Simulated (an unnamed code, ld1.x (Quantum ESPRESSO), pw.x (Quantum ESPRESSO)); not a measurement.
## From atom to crystal: ultrasoft potential for Li (Z = 3)

Li, ultrasoft, made with ld1.x (Quantum ESPRESSO) 7.5 (LDA (PW92), scalar-relativistic). Core none, reference 1s2 2s1 2p0. Waves: 1s (bound): rcut 0.90, rcutus 1.05 bohr; 2s (bound): rcut 0.90, rcutus 1.05 bohr; 2p (bound, empty): rcut 4.40, rcutus 4.65 bohr; 2p channel at 1.2 Ry: rcut 4.40, rcutus 4.65 bohr; 3d channel at -0.05 Ry: rcut 3.50, rcutus 4.30 bohr; 3d channel at 0.35 Ry: rcut 3.50, rcutus 4.30 bohr. Local part: all-electron potential smoothed inside 3.85 bohr (lloc = -1). Core correction: none. Augmentation charge: PSQ, inside the norm-conserving radii.

Crystal test: diamond Li in pw.x 7.5, no spin, 8³ k-points, Fermi–Dirac smearing 0.01 Ry, cutoffs 100/800 Ry. The reference is all-electron LAPW (unnamed code) with the same functional, mesh and smearing; V0 and B0 come from Birch–Murnaghan fits to the pressures at five volumes. Errors are pseudo minus all-electron; Δ is the rms difference of the E(V) curves that follow from these fits, minima aligned, over ±6 % about the mean V0. Mesh and smearing are coarse, so the numbers serve the comparison and aren't converged zero-temperature values; the lattice is a test structure that the element need not adopt.

All-electron: a0 = 5.734 Å (V0 = 23.57 Å³/atom), B0 = 5.8 GPa.

Question: How far does the potential miss the all-electron equation of state?

Answer: mean pressure error (GPa): -5.12. The pressure does not cross zero within the volumes sampled, so no fit is given. The largest radius (4.65 bohr) exceeds half the bond length (2.35 bohr), so the spheres overlap, which is one possible source of error among others. This is a poor potential for the solid. The pseudo pressure rises with volume over the whole range, a mechanical instability. Atomic configuration tests: 5 of 6 tests not solved or not reliable.

| V (Å³/atom) | P all-electron (GPa) | P pseudo (GPa) |
| --- | --- | --- |
| 22.439 | 0.31 | -6.55 |
| 23.029 | 0.14 | -5.70 |
| 23.620 | -0.01 | -5.00 |
| 24.210 | -0.15 | -4.41 |
| 24.801 | -0.27 | -3.93 |

Question: At the middle volume, how do free energy and pressure move when the wave cutoff is lowered (ecutrho held at 800 Ry)?

Answer:

```csv
cutoff (Ry),shift of F (meV/atom),shift of P (GPa)
45,+180.5,-3.98
60,+39.6,-0.90
80,+5.2,-0.21
```

Input at the middle volume:

```
&control
  calculation='scf', prefix='x', pseudo_dir='./', outdir='./tmp', tstress=.true., disk_io='none'
/
&system
  ibrav=0, nat=2, ntyp=1, ecutwfc=100, ecutrho=800, nbnd=10,
  occupations='smearing', smearing='fd', degauss=0.01
/
&electrons
  conv_thr=1e-09, mixing_beta=0.4, electron_maxstep=70
/
ATOMIC_SPECIES
Li 1.0 Li.UPF
CELL_PARAMETERS angstrom
  0.00000000 2.86919433 2.86919433
  2.86919433 0.00000000 2.86919433
  2.86919433 2.86919433 0.00000000
ATOMIC_POSITIONS crystal
Li 0.0000 0.0000 0.0000
Li 0.2500 0.2500 0.2500
K_POINTS automatic
8 8 8 0 0 0
```

```bash
pw.x < Li.scf.in > Li.scf.out
```

Lines of the output:

```
Message from routine setup:
     using ibrav=0 with symmetry is DISCOURAGED, use correct ibrav instead
     lattice parameter (alat)  =       7.6679  a.u.
     unit-cell volume          =     318.7913 (a.u.)^3
     number of electrons       =         6.00
     number of Kohn-Sham states=           10
     kinetic-energy cutoff     =     100.0000  Ry
     charge density cutoff     =     800.0000  Ry
     scf convergence threshold =      1.0E-09
     Exchange-correlation= PW
     number of k points=    29  Fermi-Dirac smearing, width (Ry)=  0.0100
     iteration #  1     ecut=   100.00 Ry     beta= 0.40
     total energy              =     -29.09296850 Ry
     estimated scf accuracy    <       0.00052308 Ry
     iteration #  2     ecut=   100.00 Ry     beta= 0.40
     total energy              =     -29.09303929 Ry
     estimated scf accuracy    <       0.00018477 Ry
     iteration #  3     ecut=   100.00 Ry     beta= 0.40
     total energy              =     -29.09304382 Ry
     estimated scf accuracy    <       0.00000023 Ry
     iteration #  4     ecut=   100.00 Ry     beta= 0.40
     total energy              =     -29.09304428 Ry
     estimated scf accuracy    <       0.00000001 Ry
     iteration #  5     ecut=   100.00 Ry     beta= 0.40
     the Fermi energy is     0.5755 ev
!    total energy              =     -29.09304429 Ry
     estimated scf accuracy    <          4.0E-10 Ry
     smearing contrib. (-TS)   =      -0.00316182 Ry
     The total energy is F=E-TS. E is the sum of the following terms:
     one-electron contribution =     -22.07940390 Ry
     hartree contribution      =       8.56734202 Ry
     xc contribution           =      -6.63623841 Ry
     ewald contribution        =      -8.94158218 Ry
     convergence has been achieved in   5 iterations
          total   stress  (Ry/bohr**3)                   (kbar)     P=      -49.98
     Message from routine punch:
     Nothing written, as per user request (disk_io='none')
```

The 8 pw.x runs together took about 3.2 min on one core of a shared server CPU.
